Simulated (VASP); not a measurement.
**Mg2Si in VASP: one cell, several levels of theory**

Mg2Si (antifluorite) is computed at one geometry. Runs: PBE, r2SCAN.

Program: VASP 6.6.1. PAW datasets, plane waves. No spin polarisation and no zero-point or thermal motion.

## 1. The structure to begin with

The cell comes from an earlier relaxation with r2SCAN in another program.

Space group Fm-3m (No. 225), cubic; a = 6.338 Å in the conventional setting, 21.22 Å³ an atom. Around Si lie 8 Mg at 2.74 Å; around Mg lie 4 Si at 2.74 Å.

The structure in full:

```xyz
3
Lattice="0.0000 3.1690 3.1690 3.1690 0.0000 3.1690 3.1690 3.1690 0.0000" Properties=species:S:1:pos:R:3 pbc="T T T"
Si    0.0000    0.0000    0.0000
Mg    1.5845    1.5845    1.5845
Mg    4.7534    4.7534    4.7534
```

## 2. Single point with PBE

Contents of INCAR:

```
ENCUT = 520.000000
SIGMA = 0.020000
EDIFF = 1.00e-07
GGA = PE
PREC = Accurate
IBRION = -1
ISIF = 2
ISMEAR = -1
NBANDS = 11
NELM = 120
NSW = 0
LASPH = .TRUE.
LCHARG = .FALSE.
LWAVE = .FALSE.
LREAL = .FALSE.
```

Contents of KPOINTS:

```
KPOINTS created by Atomic Simulation Environment
0
Gamma
8 8 8
0 0 0
```

Contents of KPOINTS_OPT:

```
special points
7
Reciprocal
0.0000000000 0.0000000000 0.0000000000 1
0.5000000000 0.0000000000 0.5000000000 1
0.6250000000 0.2500000000 0.6250000000 1
0.3750000000 0.3750000000 0.7500000000 1
0.5000000000 0.5000000000 0.5000000000 1
0.5000000000 0.2500000000 0.7500000000 1
0.0000000000 0.5000000000 0.5000000000 1
```

Contents of POSCAR:

```
Si Mg
 1.0000000000000000
     0.0000000000000000    3.1689631854572040    3.1689631854572040
     3.1689631854572040    0.0000000000000000    3.1689631854572040
     3.1689631854572040    3.1689631854572040    0.0000000000000000
 Si  Mg
   1   2
Cartesian
 -0.0000000000000000 -0.0000000000000000  0.0000000000000000
  1.5844815927286025  1.5844815927286025  1.5844815927286025
  4.7534447781858065  4.7534447781858056  4.7534447781858056
```

The run uses the recommended PBE PAW datasets (8 valence electrons a neutral cell).

On the command line:

```sh
mpirun -np 1 vasp_std
```

Printed to the terminal (iteration lines stand in OSZICAR):

```text
POSCAR found type information on POSCAR SiMg
 POSCAR found :  2 types and       3 ions
 LDA part: xc-table for (Slater+PW92), standard interpolation
 POSCAR, INCAR and KPOINTS ok, starting setup
 FFT: planning ... GRIDC
 FFT: planning ... GRID_SOFT
 FFT: planning ... GRID
 WAVECAR not read
 entering main loop
 Start KPOINTS_OPT (optional k-point list driver)
k-point batch [1-7\7]
```

OSZICAR:

```text
N       E                     dE             d eps       ncg     rms          rms(c)
DAV:   1     0.426539845360E+01    0.42654E+01   -0.26455E+03   638   0.517E+02
DAV:   2    -0.894641005047E+01   -0.13212E+02   -0.12345E+02   810   0.660E+01
DAV:   3    -0.946373778817E+01   -0.51733E+00   -0.51554E+00   814   0.103E+01
DAV:   4    -0.946807225102E+01   -0.43345E-02   -0.43338E-02   785   0.118E+00
DAV:   5    -0.946812047569E+01   -0.48225E-04   -0.48224E-04   781   0.124E-01    0.351E+00
DAV:   6    -0.897987052203E+01    0.48825E+00   -0.10061E+00   692   0.335E+00    0.193E+00
DAV:   7    -0.891290608223E+01    0.66964E-01   -0.36821E-01   743   0.218E+00    0.930E-01
DAV:   8    -0.891293860286E+01   -0.32521E-04   -0.14223E-02   722   0.602E-01    0.256E-01
DAV:   9    -0.891280260104E+01    0.13600E-03   -0.52441E-04   756   0.104E-01    0.132E-01
DAV:  10    -0.891287839190E+01   -0.75791E-04   -0.18145E-04   719   0.601E-02    0.497E-02
DAV:  11    -0.891287045585E+01    0.79361E-05   -0.15785E-05   719   0.151E-02    0.202E-02
DAV:  12    -0.891286968990E+01    0.76594E-06   -0.87456E-06   710   0.116E-02    0.335E-03
DAV:  13    -0.891286972321E+01   -0.33302E-07   -0.22932E-07   710   0.262E-03
   1 F= -.89128697E+01 E0= -.89128601E+01  d E =-.191482E-04
       N       E                     dE             ncg
DAV:   1     0.561314081240E+03   -0.13249E+04      154
DAV:   2     0.471007617528E+03   -0.90306E+02      205
DAV:   3     0.467919728488E+03   -0.30879E+01      206
DAV:   4     0.467903174556E+03   -0.16554E-01      216
DAV:   5     0.467903041491E+03   -0.13307E-03      198
DAV:   6     0.467903039388E+03   -0.21024E-05      218
DAV:   7     0.467903039359E+03   -0.29763E-07      198
```

The lines after F= are the extra pass for the points of KPOINTS_OPT, at fixed density; their E is not a total energy.

From OUTCAR:

```text
k-points           NKPTS =     29   k-points in BZ     NKDIM =     29   number of bands    NBANDS=     11

   NELECT =       8.0000    total number of electrons

   dimension x,y,z NGX =    36 NGY =   36 NGZ =   36
   dimension x,y,z NGXF=    72 NGYF=   72 NGZF=   72

  energy-cutoff  :      520.00
  volume of cell :       63.65
      direct lattice vectors                 reciprocal lattice vectors
     0.000000000  3.168963185  3.168963185    -0.157780312  0.157780312  0.157780312
     3.168963185  0.000000000  3.168963185     0.157780312 -0.157780312  0.157780312
     3.168963185  3.168963185  0.000000000     0.157780312  0.157780312 -0.157780312

 k-points in reciprocal lattice and weights: KPOINTS created by Atomic Simulation Env
   0.00000000  0.00000000  0.00000000       0.002
   0.12500000  0.00000000  0.00000000       0.016
   0.25000000  0.00000000  0.00000000       0.016
   0.37500000  0.00000000  0.00000000       0.016
   0.50000000  0.00000000  0.00000000       0.008
   0.12500000  0.12500000  0.00000000       0.012
   0.25000000  0.12500000  0.00000000       0.047
   0.37500000  0.12500000  0.00000000       0.047
[... 21 more k-points ...]

 E-fermi :   3.7346

 k-point     1 :       0.0000    0.0000    0.0000
  band No.  band energies     occupation
      1      -5.5029      2.00000
      2       3.6346      1.98665
      3       3.6346      1.98665
      4       3.6346      1.98665
      5       5.5475      0.00000
      6       6.2115      0.00000
      7       6.2115      0.00000
      8       6.2115      0.00000
      9       9.2854      0.00000
     10       9.2854      0.00000
     11      10.1757      0.00000

 k-point     2 :       0.1250    0.0000    0.0000
  band No.  band energies     occupation
      1      -5.3619      2.00000
      2       2.4853      2.00000
      3       3.4794      1.99999
      4       3.4794      1.99999
      5       5.7029      0.00000
      6       6.4859      0.00000
      7       6.4859      0.00000
      8       6.9532      0.00000
      9       8.6940      0.00000
     10       8.6940      0.00000
     11      10.4275      0.00000

 k-point     3 :       0.2500    0.0000    0.0000
  band No.  band energies     occupation
      1      -4.9604      2.00000
      2       0.8406      2.00000
      3       3.2026      2.00000
      4       3.2026      2.00000
      5       5.3183      0.00000
      6       6.6609      0.00000
      7       6.6609      0.00000
      8       8.4972      0.00000
      9       8.6854      0.00000
     10       8.6854      0.00000
     11       9.8647      0.00000

 k-point     4 :       0.3750    0.0000    0.0000
  band No.  band energies     occupation
      1      -4.4025      2.00000
      2      -0.5274      2.00000
      3       3.0013      2.00000
      4       3.0013      2.00000
      5       5.0224      0.00000
      6       6.3501      0.00000
      7       6.3501      0.00000
      8       8.8067      0.00000
      9       9.9258      0.00000
     10       9.9258      0.00000
     11      10.7797      0.00000

 k-point     5 :       0.5000    0.0000    0.0000
  band No.  band energies     occupation
      1      -4.0674      2.00000
      2      -1.1396      2.00000
      3       2.9317      2.00000
      4       2.9317      2.00000
      5       4.9198      0.00000
      6       6.1927      0.00000
      7       6.1927      0.00000
      8       8.6625      0.00000
      9      11.6468      0.00000
     10      11.6468      0.00000
     11      11.8797      0.00000

 k-point     6 :       0.1250    0.1250    0.0000
  band No.  band energies     occupation
      1      -5.3147      2.00000
      2       2.6493      2.00000
      3       3.1300      2.00000
      4       3.1300      2.00000
      5       5.7015      0.00000
      6       6.4676      0.00000
      7       6.9755      0.00000
      8       6.9755      0.00000
      9       7.9183      0.00000
     10       9.5133      0.00000
     11      11.0648      0.00000

 k-point     7 :       0.2500    0.1250    0.0000
  band No.  band energies     occupation
      1      -4.9985      2.00000
      2       1.3556      2.00000
      3       2.7881      2.00000
      4       2.8432      2.00000
      5       5.6261      0.00000
      6       6.5289      0.00000
      7       6.9043      0.00000
      8       7.4402      0.00000
      9       8.8946      0.00000
     10       9.5369      0.00000
     11      10.8265      0.00000

[... the tables of k-points 8 to 29 left out ...]

  Total        0.2272454      0.2272454      0.2272454      0.0000000      0.0000000      0.0000000
  in kB        5.7203691      5.7203691      5.7203691      0.0000000      0.0000000      0.0000000
  external PRESSURE =       5.7203691 kB  Pullay stress =       0.0000000 kB

 POSITION                                       TOTAL-FORCE (eV/Angst)
 -----------------------------------------------------------------------------------
      0.00000      0.00000      0.00000         0.000000     -0.000000      0.000000
      1.58448      1.58448      1.58448        -0.000000     -0.000000      0.000000
      4.75344      4.75344      4.75344         0.000000      0.000000     -0.000000
 -----------------------------------------------------------------------------------
    total drift:                               -0.000000     -0.000000     -0.000000

  FREE ENERGIE OF THE ION-ELECTRON SYSTEM (eV)
  ---------------------------------------------------
  free  energy   TOTEN  =        -8.9128697232 eV

  energy  without entropy=       -8.9128505750  energy(sigma->0) =       -8.91286015
```

It took 27 s on 1 MPI rank of Intel Xeon Platinum 8488C, shared host; peak memory 0.21 GiB.

The levels at the points of KPOINTS_OPT are read from vasprun.xml.

Band energies at the special points (eV, zero at the top of v, the last band that the electrons fill by count):

```csv
point,v−1,v,c,c+1
Γ,0.00,0.00,1.91,2.58
X,-1.95,-1.95,0.20,0.42
U,-3.45,-1.63,0.70,2.99
K,-3.45,-1.63,0.70,2.99
L,-0.70,-0.70,1.29,2.56
W,-3.61,-2.67,2.67,3.58
```

PBE gives an indirect gap of 0.20 eV, from Γ to X; the least direct gap is 1.91 eV. Pressure: 0.57 GPa; the forces vanish within 0.01 eV/Å.

## 3. r2SCAN at this geometry

Contents of INCAR:

```
ENCUT = 520.000000
SIGMA = 0.010000
EDIFF = 1.00e-07
ALGO = Normal
METAGGA = R2SCAN
PREC = Accurate
IBRION = -1
ISIF = 2
ISMEAR = 0
NBANDS = 11
NELM = 120
NSW = 0
LASPH = .TRUE.
LCHARG = .FALSE.
LWAVE = .FALSE.
LREAL = .FALSE.
```

KPOINTS is that of step 2.

KPOINTS_OPT is that of step 2.

POSCAR is that of step 2.

On the command line:

```sh
mpirun -np 1 vasp_std
```

Printed to the terminal (iteration lines stand in OSZICAR):

```text
POSCAR found type information on POSCAR SiMg
 POSCAR found :  2 types and       3 ions
 -----------------------------------------------------------------------------
|                                                                             |
|                                                                             |
|     You enforced a specific xc type in the INCAR file but a different       |
|     I HOPE YOU KNOW WHAT YOU ARE DOING!                                     |
|                                                                             |
 -----------------------------------------------------------------------------

 LDA part: xc-table for (None), standard interpolation
 POSCAR, INCAR and KPOINTS ok, starting setup
 FFT: planning ... GRIDC
 FFT: planning ... GRID_SOFT
 FFT: planning ... GRID
 WAVECAR not read
 entering main loop
 Start KPOINTS_OPT (optional k-point list driver)
k-point batch [1-7\7]
```

OSZICAR:

```text
N       E                     dE             d eps       ncg     rms          rms(c)
DAV:   1    -0.448202791257E+01   -0.44820E+01   -0.27600E+03   638   0.538E+02
DAV:   2    -0.182058947995E+02   -0.13724E+02   -0.12816E+02   810   0.688E+01
DAV:   3    -0.187401055372E+02   -0.53421E+00   -0.53244E+00   816   0.107E+01
DAV:   4    -0.187445555638E+02   -0.44500E-02   -0.44492E-02   777   0.123E+00
DAV:   5    -0.187446115279E+02   -0.55964E-04   -0.55963E-04   794   0.138E-01    0.419E+00
DAV:   6    -0.176831915530E+02    0.10614E+01   -0.98198E-01   701   0.404E+00    0.271E+00
DAV:   7    -0.176730504025E+02    0.10141E-01   -0.37756E-01   710   0.257E+00    0.154E+00
DAV:   8    -0.176838112296E+02   -0.10761E-01   -0.24880E-02   733   0.105E+00    0.388E-01
DAV:   9    -0.176833651524E+02    0.44608E-03   -0.27022E-03   724   0.242E-01    0.585E-02
DAV:  10    -0.176833862263E+02   -0.21074E-04   -0.15040E-04   778   0.733E-02    0.515E-02
DAV:  11    -0.176833932919E+02   -0.70656E-05   -0.67270E-06   736   0.155E-02    0.190E-02
DAV:  12    -0.176833939483E+02   -0.65632E-06   -0.18623E-06   756   0.549E-03    0.356E-03
DAV:  13    -0.176833935543E+02    0.39391E-06   -0.19637E-07   517   0.216E-03    0.250E-04
DAV:  14    -0.176833934995E+02    0.54895E-07   -0.10995E-08   427   0.669E-04
   1 F= -.17683393E+02 E0= -.17683393E+02  d E =-.692250E-42
       N       E                     dE             ncg
DAV:   1     0.557414318232E+03   -0.13288E+04      154
DAV:   2     0.459212813904E+03   -0.98202E+02      197
DAV:   3     0.455834493325E+03   -0.33783E+01      203
DAV:   4     0.455816499825E+03   -0.17994E-01      222
DAV:   5     0.455816337665E+03   -0.16216E-03      172
DAV:   6     0.455816334720E+03   -0.29448E-05      222
DAV:   7     0.455816334657E+03   -0.62736E-07      177
```

OUTCAR, selected sections:

```text
k-points           NKPTS =     29   k-points in BZ     NKDIM =     29   number of bands    NBANDS=     11

   NELECT =       8.0000    total number of electrons

   dimension x,y,z NGX =    36 NGY =   36 NGZ =   36
   dimension x,y,z NGXF=    72 NGYF=   72 NGZF=   72

  energy-cutoff  :      520.00
  volume of cell :       63.65
      direct lattice vectors                 reciprocal lattice vectors
     0.000000000  3.168963185  3.168963185    -0.157780312  0.157780312  0.157780312
     3.168963185  0.000000000  3.168963185     0.157780312 -0.157780312  0.157780312
     3.168963185  3.168963185  0.000000000     0.157780312  0.157780312 -0.157780312

 k-points in reciprocal lattice and weights: KPOINTS created by Atomic Simulation Env
   0.00000000  0.00000000  0.00000000       0.002
   0.12500000  0.00000000  0.00000000       0.016
   0.25000000  0.00000000  0.00000000       0.016
   0.37500000  0.00000000  0.00000000       0.016
   0.50000000  0.00000000  0.00000000       0.008
   0.12500000  0.12500000  0.00000000       0.012
   0.25000000  0.12500000  0.00000000       0.047
   0.37500000  0.12500000  0.00000000       0.047
[... 21 more k-points ...]

 E-fermi :   3.6527

 k-point     1 :       0.0000    0.0000    0.0000
  band No.  band energies     occupation
      1      -5.9840      2.00000
      2       3.5595      2.00000
      3       3.5595      2.00000
      4       3.5595      2.00000
      5       6.0548      0.00000
      6       6.4013      0.00000
      7       6.4013      0.00000
      8       6.4013      0.00000
      9       9.5253      0.00000
     10       9.5253      0.00000
     11      11.1468      0.00000

 k-point     2 :       0.1250    0.0000    0.0000
  band No.  band energies     occupation
      1      -5.8362      2.00000
      2       2.4220      2.00000
      3       3.3984      2.00000
      4       3.3984      2.00000
      5       6.0598      0.00000
      6       6.6889      0.00000
      7       6.6889      0.00000
      8       7.3347      0.00000
      9       8.9731      0.00000
     10       8.9731      0.00000
     11      11.1293      0.00000

 k-point     3 :       0.2500    0.0000    0.0000
  band No.  band energies     occupation
      1      -5.4159      2.00000
      2       0.7145      2.00000
      3       3.1073      2.00000
      4       3.1073      2.00000
      5       5.6835      0.00000
      6       6.8732      0.00000
      7       6.8732      0.00000
      8       8.9791      0.00000
      9       8.9989      0.00000
     10       8.9989      0.00000
     11      10.5557      0.00000

 k-point     4 :       0.3750    0.0000    0.0000
  band No.  band energies     occupation
      1      -4.8339      2.00000
      2      -0.7153      2.00000
      3       2.8929      2.00000
      4       2.8929      2.00000
      5       5.3989      0.00000
      6       6.5494      0.00000
      7       6.5494      0.00000
      8       9.3346      0.00000
      9      10.3230      0.00000
     10      10.3230      0.00000
     11      11.5345      0.00000

 k-point     5 :       0.5000    0.0000    0.0000
  band No.  band energies     occupation
      1      -4.4867      2.00000
      2      -1.3531      2.00000
      3       2.8183      2.00000
      4       2.8183      2.00000
      5       5.2994      0.00000
      6       6.3855      0.00000
      7       6.3855      0.00000
      8       9.2000      0.00000
      9      12.0787      0.00000
     10      12.0787      0.00000
     11      12.4921      0.00000

 k-point     6 :       0.1250    0.1250    0.0000
  band No.  band energies     occupation
      1      -5.7867      2.00000
      2       2.6149      2.00000
      3       3.0379      2.00000
      4       3.0379      2.00000
      5       5.9344      0.00000
      6       6.8852      0.00000
      7       7.2054      0.00000
      8       7.2054      0.00000
      9       8.2495      0.00000
     10       9.7687      0.00000
     11      11.9871      0.00000

 k-point     7 :       0.2500    0.1250    0.0000
  band No.  band energies     occupation
      1      -5.4555      2.00000
      2       1.2561      2.00000
      3       2.6790      2.00000
      4       2.7690      2.00000
      5       5.8856      0.00000
      6       6.8415      0.00000
      7       7.1864      0.00000
      8       7.6975      0.00000
      9       9.3583      0.00000
     10       9.8563      0.00000
     11      11.4977      0.00000

[... the tables of k-points 8 to 29 left out ...]

  Total       -0.1125743     -0.1125743     -0.1125743      0.0000000      0.0000000     -0.0000000
  in kB       -2.8337931     -2.8337931     -2.8337931      0.0000000      0.0000000     -0.0000000
  external PRESSURE =      -2.8337931 kB  Pullay stress =       0.0000000 kB

 POSITION                                       TOTAL-FORCE (eV/Angst)
 -----------------------------------------------------------------------------------
      0.00000      0.00000      0.00000         0.000000      0.000000     -0.000000
      1.58448      1.58448      1.58448        -0.000000     -0.000000     -0.000000
      4.75344      4.75344      4.75344         0.000000      0.000000      0.000000
 -----------------------------------------------------------------------------------
    total drift:                               -0.000000      0.000000     -0.000000

  FREE ENERGIE OF THE ION-ELECTRON SYSTEM (eV)
  ---------------------------------------------------
  free  energy   TOTEN  =       -17.6833934995 eV

  energy  without entropy=      -17.6833934995  energy(sigma->0) =      -17.68339350
```

Wall time 86 s (1 MPI rank of Intel Xeon Platinum 8488C, shared host); peak memory 0.22 GiB.

The levels at the points of KPOINTS_OPT are read from vasprun.xml.

Band energies at the special points (eV, zero at the top of v, the last band that the electrons fill by count):

```csv
point,v−1,v,c,c+1
Γ,0.00,0.00,2.50,2.84
X,-2.04,-2.04,0.45,0.76
U,-3.54,-1.70,1.00,3.36
K,-3.54,-1.70,1.00,3.36
L,-0.74,-0.74,1.74,2.83
W,-3.69,-2.75,2.98,3.99
```

Gap with r2SCAN: 0.45 eV, valence top at Γ, conduction bottom at X. Least direct gap: 2.48 eV. The pressure is -0.28 GPa; the forces vanish within 0.01 eV/Å.

## 4. Summary

| level | gap (eV) | pressure (GPa) |
| --- | --- | --- |
| PBE | 0.20 | 0.57 |
| r2SCAN | 0.45 | -0.28 |

In words: The gap runs from 0.20 eV (PBE) to 0.45 eV (r2SCAN). At this one volume the pressure spans -0.3 GPa (r2SCAN) to 0.6 GPa (PBE): PBE wants the largest cell and r2SCAN the smallest.
